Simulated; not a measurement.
CoCl$_{2}$: relaxation

input.yaml:

```yaml
crystal:
  lattice:
    - [5.68811573, 0.0, 0.0]
    - [0.0, 5.68811573, 0.0]
    - [0.0, 0.0, 3.73909241]
  atoms:
    - { symbol: Co, position: [0.0, 0.0, 0.0], spin: 3.0 }
    - { symbol: Co, position: [0.5, 0.5, 0.5], spin: -3.0 }
    - { symbol: Cl, position: [0.304, 0.304, 0.0] }
    - { symbol: Cl, position: [0.696, 0.696, 0.0] }
    - { symbol: Cl, position: [0.804, 0.196, 0.5] }
    - { symbol: Cl, position: [0.196, 0.804, 0.5] }
kpoints:
  mp_grid: { grid: [4, 4, 6], shift: [0, 0, 0] }
magnetization:
  spin_polarized: true
scf:
  occupations: { method: fermi_dirac }
  lower_state_search: "off"
hamiltonian:
  pseudopotentials: { kind: paw }
  xc: pbe
basis:
  ecutwfc: 420
  fft_grid_basis: typed
relax:
  max_steps: 60
  cell: { p_target: 0.0 }
output:
  forces: true
  stress: true
  eigenvalues: true
  bader: true
  populations: true
  elf: true
  write_potential: true
  volumetric_format: npy
  dos:
    e_range: [-12, 8]
    de: 0.05
    projected: { site_lists: { Cl: [Cl], Co: [Co] } }
  write_density: true
checkpoint:
  read: saved_state
```

Run with:

```bash
dft run input.yaml --threads 2 --pin off --max-ram 4096MiB --backend cpu --events-out ev --progress --plain --runs-dir out
```

Origin of the cell: a known structure type with other elements, at an estimated volume, so it need not be a known compound.

The smearing width isn't typed, so it takes its default of 0.1 eV.

The saved state is a converged single point of the same cell, with its larger moments on Co1 up, Co2 down.

Steps («new basis» is an SCF on plane waves selected anew at the same cell):

```tsv
step	ΔF (meV/atom)	max force component (eV/Å)	P (GPa)	volume (Å³)	SCF iterations	step was
1	0.0	0.014	-1.08	120.98	16	accepted
2	-2.3	0.063	-0.55	119.67	9	accepted
3	-3.2	0.023	0.15	118.29	9	accepted
4	-3.4	0.006	0.06	118.72	9	accepted
5	-3.4	0.000	0.00	118.96	10	accepted
6	-3.3	0.000	0.00	118.96	10	new basis
```

Before:

Space group P4_2/mnm (No. 136); the run's cell has a = 5.688 Å, b = 5.688 Å, c = 3.739 Å, α = 90.00°, β = 90.00°, γ = 90.00°. Shortest distances: Cl–Co 2.45 Å, Cl–Cl 3.15 Å.

After:

Space group P4_2/mnm (No. 136); the run's cell has a = 5.719 Å, b = 5.719 Å, c = 3.638 Å, α = 90.00°, β = 90.00°, γ = 90.00°. Shortest distances: Cl–Co 2.41 Å, Cl–Cl 3.16 Å.

```yaml
crystal:
  lattice:
    - [5.71878, -0.00002, 0.00000]
    - [-0.00002, 5.71878, 0.00000]
    - [0.00000, 0.00000, 3.63756]
  atoms:
    - { symbol: Co, position: [0.00000, 0.00000, 0.00000] }
    - { symbol: Co, position: [0.50000, 0.50000, 0.50000] }
    - { symbol: Cl, position: [0.30456, 0.30456, 0.00000] }
    - { symbol: Cl, position: [0.69544, 0.69544, 0.00000] }
    - { symbol: Cl, position: [0.80456, 0.19544, 0.50000] }
    - { symbol: Cl, position: [0.19544, 0.80456, 0.50000] }
```

- Free energy lowered by: 3.3 meV/atom
- Volume change: -1.66 %
- Final pressure: 0.00 GPa
- Relaxation steps listed: 6
- Site moments at the end (small spheres, which read low): Co1 +2.4, Co2 -2.4 μB
- Total moment: 0.00 μB

Caveats: the relaxation held the start's symmetry, so the end may be a saddle point.

The run took 89 s on 2 threads of Arm Neoverse V1 (shared host), peak memory 0.53 GiB, from a saved density.
